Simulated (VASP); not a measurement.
Al2GaN3:

```
CELL_PARAMETERS angstrom
3.19912 0.00000 0.00000
-1.59956 2.77052 0.00000
0.00000 0.00000 7.79850
ATOMIC_POSITIONS crystal
Al 0.66667 0.33333 0.66667
Al 0.33333 0.66667 0.33333
Ga 0.00000 0.00000 0.00000
N 0.66667 0.33333 0.91667
N 0.33333 0.66667 0.58333
N 0.00000 0.00000 0.25000
```

The cell was built by a generator and needn't be a form met in nature.

| Quantity | Value |
| --- | --- |
| Program | VASP 6.6.1 |
| Task | relaxation of cell and atoms |
| Functional | PBE |
| Potentials or basis | VASP PAW PBE potentials, release 64 (Al, Ga_d, N) |
| Cutoff | 520 eV |
| k mesh | 5 × 5 × 2 |
| Occupations | gaussian, width 0.15 eV |
| Spin | no spin polarisation |

At the start: pressure -7.4 GPa; volume 11.52 Å³/atom.

Question: How do energy, volume and symmetry change on relaxing?

Answer: Over 6 steps the energy falls by 21.4 meV/atom and the volume is 11.03 Å³/atom (-4.3 %); space group P3m1 (No. 156, to 0.05 Å).

The path:
```csv
step,energy change (eV),largest force (eV/Å),pressure (GPa),volume (Å³)
1,0.0000,1.0291,-7.43,69.12
2,-0.0707,0.6102,7.00,63.91
3,-0.1121,0.3678,1.26,65.80
4,-0.1120,0.3754,0.51,65.87
5,-0.1270,0.1336,0.15,66.08
6,-0.1285,0.0602,-0.36,66.18
```

Final structure:
```
Al Ga N
1.0
     3.14845    0.00000    0.00000
    -1.57422    2.72664    0.00000
     0.00000    0.00000    7.70878
Al Ga N
2 1 3
Direct
  0.66667 0.33333 0.66366
  0.33333 0.66667 0.33576
  0.00000 0.00000 0.00039
  0.66667 0.33333 0.90974
  0.33333 0.66667 0.58370
  0.00000 0.00000 0.25675
```

Caveat: the k mesh is coarse (spacing up to 0.45 Å⁻¹), so the values aren't converged.

Cost: the PBE cell relaxation behind this (6 atoms in its input) needed 36 s on 2 MPI ranks of Intel Xeon Platinum 8259CL (Skylake/Cascade Lake). Command: `mpirun -np 2 vasp_std > vasp.out`. The host was shared, so the time is rough.
